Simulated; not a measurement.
Suppose GeBr2 takes space group F-43m (No. 216), with Ge on 4b; Br on 4c and 4a.

Computed with an electronic-structure code, DFT PBE, scalar-relativistic, plane waves, PAW. Cutoff 420 eV, Γ-centred mesh, Gaussian smearing, no spin polarisation.

Formation energies are uncorrected and refer to the elements' standard structures at the same level. The references include crystalline Br.

Task: Give the relaxed lattice parameters and positions.

Result:

Space group F-43m (No. 216). a = 7.166 Å, b = 7.166 Å, c = 7.166 Å, α = 90.00°, β = 90.00°, γ = 90.00°
```json
{"atom": "Ge", "site": "4b", "symmetry": "-43m", "x": "0.5000", "y": "0.0000", "z": "0.0000"}
{"atom": "Br", "site": "4c", "symmetry": "-43m", "x": "0.2500", "y": "0.2500", "z": "0.2500"}
{"atom": "Br", "site": "4a", "symmetry": "-43m", "x": "0.0000", "y": "0.0000", "z": "0.0000"}
```

Around Ge lie 4 Br at 3.10 Å and 6 Br at 3.58 Å; around Br on its first site lie 4 Br at 3.10 Å and 4 Ge at 3.10 Å; Br on its second site is surrounded by 4 Br at 3.10 Å and 6 Ge at 3.58 Å.

Task: And its energy and gap?

Result: The formation energy is +0.206 eV/atom and the gap on the 8×8×8 mesh of the 3-atom cell is 0.63 eV. The separate elements lie lower, so it is unstable against them.

The last run used Gaussian smearing of 0.02 eV. Kohn–Sham gaps at this level usually fall short of measured ones. The reference form of Br is held partly by dispersion forces, which this level lacks. Symmetry constrained the relaxation, so the result can be a saddle point. Another cell of GeBr2 relaxed alike, in I4mm, lies 0.60 eV/atom lower, so this cell isn't the stable form at this level.

Wall-clock times with 3 atoms in the input, where recorded: PBE single point, 4.4 s; PBE cell relaxation (3 runs), 14 to 99 s each. They ran on one thread of Intel Xeon at 2.5 GHz (Skylake/Cascade Lake). Launch command: `dft run input.yaml --threads 1 --pin off --max-ram 2560MiB --backend cpu --events-out ev --progress --plain --runs-dir out`. Each time covers all that its run computed. The hosts were shared with other jobs. The program was a development build.
